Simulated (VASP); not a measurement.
# LuP in VASP: one cell, several levels of theory, part 2 of 2

The system is LuP built on the zincblende prototype, a generated structure that needn't be the ground state.

VASP 6.6.1, plane waves, PAW.

### 3 r2SCAN

File INCAR:

```
ENCUT = 520.000000
SIGMA = 0.010000
EDIFF = 1.00e-07
ALGO = Normal
METAGGA = R2SCAN
PREC = Accurate
IBRION = -1
ISIF = 2
ISMEAR = 0
NBANDS = 14
NELM = 120
NSW = 0
LASPH = .TRUE.
LCHARG = .TRUE.
LELF = .TRUE.
LWAVE = .FALSE.
LREAL = .FALSE.
```

File KPOINTS:

```
KPOINTS created by Atomic Simulation Environment
0
Gamma
8 8 8
0 0 0
```

File KPOINTS_OPT:

```
special points
6
Reciprocal
0.0000000000 0.0000000000 0.0000000000 1
-0.5000000000 -0.5000000000 0.0000000000 1
-0.3750000000 -0.3750000000 0.2500000000 1
-0.3750000000 0.0000000000 0.3750000000 1
0.0000000000 0.0000000000 0.5000000000 1
-0.5000000000 -0.2500000000 0.2500000000 1
```

File POSCAR:

```
Lu P
 1.0000000000000000
     0.0000000000000000    3.0687482069000001    3.0994356889999999
     3.0687482069000001    0.0000000000000000    3.0994356889999999
     3.0687482069000001    3.0687482069000001    0.0000000000000000
 Lu  P
   1   1
Cartesian
  0.0000000000000000  0.0000000000000000  0.0000000000000000
  1.5343741034500000  1.5343741034500000  1.5497178444999999
```

The run is started by

```console
mpirun -np 1 vasp_std
```

Standard output, without the iteration lines:

```text
POSCAR found type information on POSCAR LuP
 POSCAR found :  2 types and       2 ions
 -----------------------------------------------------------------------------
|                                                                             |
|                                                                             |
|     You enforced a specific xc type in the INCAR file but a different       |
|     I HOPE YOU KNOW WHAT YOU ARE DOING!                                     |
|                                                                             |
 -----------------------------------------------------------------------------

 LDA part: xc-table for (None), standard interpolation
 POSCAR, INCAR and KPOINTS ok, starting setup
 FFT: planning ... GRIDC
 FFT: planning ... GRID_SOFT
 FFT: planning ... GRID
 WAVECAR not read
 entering main loop
 Start KPOINTS_OPT (optional k-point list driver)
k-point batch [1-6\6]
```

OSZICAR:

```text
N       E                     dE             d eps       ncg     rms          rms(c)
DAV:   1     0.239061639964E+01    0.23906E+01   -0.64847E+03  2422   0.102E+03
DAV:   2    -0.497257213769E+02   -0.52116E+02   -0.48606E+02  2786   0.365E+02
DAV:   3    -0.521269311217E+02   -0.24012E+01   -0.23889E+01  2548   0.547E+01
DAV:   4    -0.521504736650E+02   -0.23543E-01   -0.23513E-01  2480   0.387E+00
DAV:   5    -0.521512647259E+02   -0.79106E-03   -0.79094E-03  2398   0.630E-01    0.237E+01
DAV:   6    -0.495794281066E+02    0.25718E+01   -0.16497E+00  2826   0.218E+01    0.140E+01
DAV:   7    -0.496214571864E+02   -0.42029E-01   -0.71144E-01  3110   0.861E+00    0.398E+00
DAV:   8    -0.496156492053E+02    0.58080E-02   -0.79185E-02  2996   0.312E+00    0.877E-01
DAV:   9    -0.496152210496E+02    0.42816E-03   -0.41030E-03  2800   0.548E-01    0.219E-01
DAV:  10    -0.496153776225E+02   -0.15657E-03   -0.90846E-04  2792   0.249E-01    0.146E-01
DAV:  11    -0.496153651491E+02    0.12473E-04   -0.15947E-04  2968   0.157E-01    0.512E-02
DAV:  12    -0.496153716121E+02   -0.64629E-05   -0.10256E-05  2506   0.238E-02    0.332E-03
DAV:  13    -0.496153712283E+02    0.38376E-06   -0.78903E-07  2792   0.109E-02    0.158E-03
DAV:  14    -0.496153710052E+02    0.22310E-06   -0.28711E-08  1342   0.316E-03    0.531E-04
DAV:  15    -0.496153709545E+02    0.50712E-07   -0.11246E-08  1204   0.173E-03
   1 F= -.49615371E+02 E0= -.49615371E+02  d E =-.690692E-18
       N       E                     dE             ncg
DAV:   1     0.449861408971E+03   -0.30983E+04      234
DAV:   2     0.156740315110E+03   -0.29312E+03      276
DAV:   3     0.143090501227E+03   -0.13650E+02      246
DAV:   4     0.142960000909E+03   -0.13050E+00      262
DAV:   5     0.142955996916E+03   -0.40040E-02      240
DAV:   6     0.142955898080E+03   -0.98837E-04      248
DAV:   7     0.142955895986E+03   -0.20934E-05      268
DAV:   8     0.142955895972E+03   -0.14446E-07      180
```

OUTCAR, selected sections:

```text
k-points           NKPTS =     59   k-points in BZ     NKDIM =     59   number of bands    NBANDS=     14

   NELECT =      14.0000    total number of electrons

   dimension x,y,z NGX =    32 NGY =   32 NGZ =   32
   dimension x,y,z NGXF=    64 NGYF=   64 NGZF=   64

  energy-cutoff  :      520.00
  volume of cell :       58.38
      direct lattice vectors                 reciprocal lattice vectors
     0.000000000  3.068748207  3.099435689    -0.162932885  0.162932885  0.161319689
     3.068748207  0.000000000  3.099435689     0.162932885 -0.162932885  0.161319689
     3.068748207  3.068748207  0.000000000     0.162932885  0.162932885 -0.161319689

 k-points in reciprocal lattice and weights: KPOINTS created by Atomic Simulation Env
   0.00000000  0.00000000  0.00000000       0.002
   0.12500000  0.00000000  0.00000000       0.016
   0.25000000  0.00000000  0.00000000       0.016
   0.37500000  0.00000000  0.00000000       0.016
   0.50000000  0.00000000  0.00000000       0.008
   0.12500000  0.12500000  0.00000000       0.004
   0.25000000  0.12500000  0.00000000       0.016
   0.37500000  0.12500000  0.00000000       0.016
[... 51 more k-points ...]

 E-fermi :   1.0976

 k-point     1 :       0.0000    0.0000    0.0000
  band No.  band energies     occupation
      1     -25.5513      2.00000
      2     -25.5513      2.00000
      3     -25.5462      2.00000
      4      -8.1899      2.00000
      5       0.3219      2.00000
      6       0.3399      2.00000
      7       0.3399      2.00000
      8       4.6306      0.00000
      9       5.2989      0.00000
     10       5.3782      0.00000
     11       9.0503      0.00000
     12       9.1157      0.00000
     13       9.1157      0.00000
     14      10.8643      0.00000

 k-point     2 :       0.1250    0.0000    0.0000
  band No.  band energies     occupation
      1     -25.5589      2.00000
      2     -25.5525      2.00000
      3     -25.5486      2.00000
      4      -8.0765      2.00000
      5       0.0135      2.00000
      6       0.3804      2.00000
      7       0.3959      2.00000
      8       5.1677      0.00000
      9       5.2379      0.00000
     10       5.2555      0.00000
     11       8.6047      0.00000
     12       9.3150      0.00000
     13       9.3475      0.00000
     14      10.0502      0.00000

 k-point     3 :       0.2500    0.0000    0.0000
  band No.  band energies     occupation
      1     -25.5794      2.00000
      2     -25.5555      2.00000
      3     -25.5522      2.00000
      4      -7.7901      2.00000
      5      -0.5475      2.00000
      6       0.4936      2.00000
      7       0.5196      2.00000
      8       5.1198      0.00000
      9       5.1643      0.00000
     10       6.1417      0.00000
     11       7.5427      0.00000
     12       8.9402      0.00000
     13       8.9457      0.00000
     14       9.3154      0.00000

 k-point     4 :       0.3750    0.0000    0.0000
  band No.  band energies     occupation
      1     -25.6001      2.00000
      2     -25.5584      2.00000
      3     -25.5555      2.00000
      4      -7.4831      2.00000
      5      -0.9442      2.00000
      6       0.5836      2.00000
      7       0.6215      2.00000
      8       5.3955      0.00000
      9       5.4137      0.00000
     10       5.6068      0.00000
     11       7.1893      0.00000
     12       7.8653      0.00000
     13       7.8697      0.00000
     14      10.3623      0.00000

 k-point     5 :       0.5000    0.0000    0.0000
  band No.  band energies     occupation
      1     -25.6086      2.00000
      2     -25.5596      2.00000
      3     -25.5568      2.00000
      4      -7.3491      2.00000
      5      -1.0758      2.00000
      6       0.6127      2.00000
      7       0.6558      2.00000
      8       5.1593      0.00000
      9       5.7531      0.00000
     10       5.7532      0.00000
     11       7.0788      0.00000
     12       7.1903      0.00000
     13       7.2055      0.00000
     14      11.7156      0.00000

 k-point     6 :       0.1250    0.1250    0.0000
  band No.  band energies     occupation
      1     -25.5550      2.00000
      2     -25.5543      2.00000
      3     -25.5543      2.00000
      4      -8.0396      2.00000
      5      -0.0840      2.00000
      6       0.4181      2.00000
      7       0.4181      2.00000
      8       4.7817      0.00000
      9       5.4348      0.00000
     10       5.5397      0.00000
     11       8.9128      0.00000
     12       8.9128      0.00000
     13       9.4145      0.00000
     14       9.5974      0.00000

 k-point     7 :       0.2500    0.1250    0.0000
  band No.  band energies     occupation
      1     -25.5722      2.00000
      2     -25.5576      2.00000
      3     -25.5553      2.00000
      4      -7.8105      2.00000
      5      -0.4982      2.00000
      6       0.4864      2.00000
      7       0.5289      2.00000
      8       4.4723      0.00000
      9       5.6316      0.00000
     10       6.3277      0.00000
     11       7.6987      0.00000
     12       8.4986      0.00000
     13       9.1002      0.00000
     14      10.0186      0.00000

 k-point     8 :       0.3750    0.1250    0.0000
  band No.  band energies     occupation
      1     -25.5927      2.00000
      2     -25.5606      2.00000
      3     -25.5588      2.00000
      4      -7.5068      2.00000
      5      -0.8407      2.00000
      6       0.4840      2.00000
      7       0.6471      2.00000
      8       4.5579      0.00000
      9       5.7605      0.00000
     10       5.8035      0.00000
     11       7.6457      0.00000
     12       7.6654      0.00000
     13       8.7304      0.00000
     14      10.1854      0.00000

 k-point     9 :       0.5000    0.1250    0.0000
  band No.  band energies     occupation
      1     -25.6051      2.00000
      2     -25.5620      2.00000
      3     -25.5614      2.00000
      4      -7.3100      2.00000
      5      -0.9710      2.00000
      6       0.4157      2.00000
      7       0.7095      2.00000
      8       4.7085      0.00000
      9       5.4017      0.00000
     10       5.7976      0.00000
     11       7.2601      0.00000
     12       7.6099      0.00000
     13       7.9152      0.00000
     14      11.6634      0.00000

 k-point    10 :      -0.3750    0.1250    0.0000
  band No.  band energies     occupation
      1     -25.6032      2.00000
      2     -25.5623      2.00000
      3     -25.5596      2.00000
      4      -7.3537      2.00000
      5      -0.9265      2.00000
      6       0.3816      2.00000
      7       0.7009      2.00000
      8       4.9876      0.00000
      9       5.1940      0.00000
     10       5.7296      0.00000
     11       7.3814      0.00000
     12       7.7866      0.00000
     13       8.0388      0.00000
     14      10.9717      0.00000

 k-point    11 :      -0.2500    0.1250    0.0000
  band No.  band energies     occupation
      1     -25.5886      2.00000
      2     -25.5587      2.00000
      3     -25.5563      2.00000
      4      -7.6069      2.00000
      5      -0.7109      2.00000
      6       0.4017      2.00000
      7       0.6153      2.00000
      8       4.8211      0.00000
      9       5.4914      0.00000
     10       5.9957      0.00000
     11       7.5035      0.00000
     12       8.1326      0.00000
     13       9.1579      0.00000
     14       9.7248      0.00000

 k-point    12 :      -0.1250    0.1250    0.0000
  band No.  band energies     occupation
      1     -25.5708      2.00000
      2     -25.5534      2.00000
      3     -25.5525      2.00000
      4      -7.9038      2.00000
      5      -0.3255      2.00000
      6       0.4045      2.00000
      7       0.4833      2.00000
      8       4.8979      0.00000
      9       5.3230      0.00000
     10       5.9918      0.00000
     11       7.9876      0.00000
     12       8.5965      0.00000
     13       9.8927      0.00000
     14      10.1022      0.00000

 k-point    13 :       0.2500    0.2500    0.0000
  band No.  band energies     occupation
      1     -25.5760      2.00000
      2     -25.5615      2.00000
      3     -25.5615      2.00000
      4      -7.6571      2.00000
      5      -0.7573      2.00000
      6       0.6354      2.00000
      7       0.6354      2.00000
      8       3.8606      0.00000
      9       5.9816      0.00000
     10       6.9485      0.00000
     11       7.7392      0.00000
     12       7.9960      0.00000
     13       7.9960      0.00000
     14      10.2816      0.00000

[... the tables of k-points 14 to 59 left out ...]

  Total       -0.3109272     -0.3109272     -0.3632406      0.0000000      0.0000000      0.0000000
  in kB       -8.5336374     -8.5336374     -9.9694190      0.0000000      0.0000000      0.0000000
  external PRESSURE =      -9.0122312 kB  Pullay stress =       0.0000000 kB

 POSITION                                       TOTAL-FORCE (eV/Angst)
 -----------------------------------------------------------------------------------
      0.00000      0.00000      0.00000         0.000000     -0.000000     -0.000000
      1.53437      1.53437      1.54972        -0.000000      0.000000      0.000000
 -----------------------------------------------------------------------------------
    total drift:                                0.000001      0.000001      0.000000

  FREE ENERGIE OF THE ION-ELECTRON SYSTEM (eV)
  ---------------------------------------------------
  free  energy   TOTEN  =       -49.6153709545 eV

  energy  without entropy=      -49.6153709545  energy(sigma->0) =      -49.61537095
```

Hardware: 1 MPI rank of Intel Xeon Platinum 8488C, shared host.

The levels at the points of KPOINTS_OPT are read from vasprun.xml.

Near the gap, in eV above the top of the last filled band v; c is the band after it:

| point | v−1 | v | c | c+1 |
| --- | --- | --- | --- | --- |
| Γ | -0.70 | -0.70 | 3.59 | 4.26 |
| X | 0.00 | 0.00 | 1.98 | 3.78 |
| U | -0.85 | -0.09 | 2.31 | 4.19 |
| K | -0.86 | -0.13 | 2.31 | 4.19 |
| L | -0.43 | -0.39 | 4.12 | 4.71 |
| W | -1.35 | -0.11 | 2.19 | 4.02 |

Gap with r2SCAN: 1.98 eV, direct (X). Pressure: -0.90 GPa; the forces vanish within 0.01 eV/Å.

Axes a, b and c in the maps are those of this run's conventional cell (a, b, c = 4.340, 4.340, 6.199 Å).

Density in a lattice plane of the grid's cell (edges 4.34 and 6.20 Å, at 0.000 of the third edge), which holds Lu and P.

Ten even steps from ' ' (-0.29 e/Å³) to '@' (3.77 e/Å³):
```
%%##++::..              ..::++##
++==--....              ....--==
::......                  ......
..                              
                                
                                
                                
                                
                                
              ......            
          ..............        
        ........::........      
      ......::::::::::......    
      ....::::......::::....    
    ......::::      ::::......  
..........::::......::::........
::........::::::::::::::........
++==--..........::..........--==
%%##++::..................::++##
@@%%**--..................--**%%
```
Columns run along the first of these edges and rows up along the second, over one cell in 16 and 20 even steps from the bottom left corner. Atoms in the plane (fractional): Lu at (0.00, 0.00), P at (0.50, 0.25).

ELF in the same plane.

Values, 12 rows by 8 columns:
```
0.14 0.46 0.15 0.09 0.27 0.09 0.15 0.46
0.16 0.13 0.03 0.03 0.04 0.03 0.03 0.13
0.04 0.04 0.04 0.03 0.02 0.03 0.04 0.04
0.05 0.05 0.04 0.04 0.04 0.04 0.04 0.05
0.03 0.03 0.05 0.16 0.27 0.16 0.05 0.03
0.02 0.04 0.26 0.63 0.73 0.63 0.26 0.04
0.03 0.20 0.62 0.80 0.84 0.80 0.62 0.20
0.05 0.43 0.76 0.76 0.62 0.76 0.76 0.43
0.04 0.42 0.84 0.66 0.08 0.66 0.84 0.43
0.16 0.18 0.75 0.85 0.62 0.85 0.75 0.18
0.14 0.21 0.34 0.83 0.84 0.83 0.34 0.21
0.00 0.18 0.19 0.46 0.74 0.46 0.19 0.18
```
Columns run along the first of these edges and rows up along the second, over one cell in 8 and 12 even steps from the bottom left corner. Atoms in the plane (fractional): Lu at (0.00, 0.00), P at (0.50, 0.25).

Both are smooth fields of the valence electrons: close to the nuclei they are not physical.

Maxima of ELF outside the ion cores: 0.88 on the P–Lu line, 1.0 Å from P.

### 4 Results

The summary covers parts 1 to 2.

```
 level  gap (eV)  pressure (GPa)  unnamed: gap (eV)  unnamed: pressure (GPa)
   PBE      1.67            0.10              1.65                    0.07
r2SCAN      1.98           -0.90              1.95                   -0.63
```

The gap spans 1.67 eV (PBE) to 1.98 eV (r2SCAN). Spin-orbit coupling is left out, though the cell holds Lu (Z = 71); in an element this heavy it can shift bands and gaps by tenths of an eV. At this one volume the pressure spans -0.9 GPa (r2SCAN) to 0.1 GPa (PBE): PBE wants the largest cell and r2SCAN the smallest. The two programs agree on the gap within 0.04 eV, far less than the spread between functionals. The two codes have different PAW datasets and cutoffs. VASP's cell holds 14 valence electrons and the unnamed code's 30.

Wall times with 2 atoms in the input: PBE single point, 46 s; r2SCAN single point, 1.9 min. They ran on one MPI rank of Intel Xeon Platinum 8488C. This isn't a like-for-like benchmark. The machines were shared with other jobs, which can slow a run.
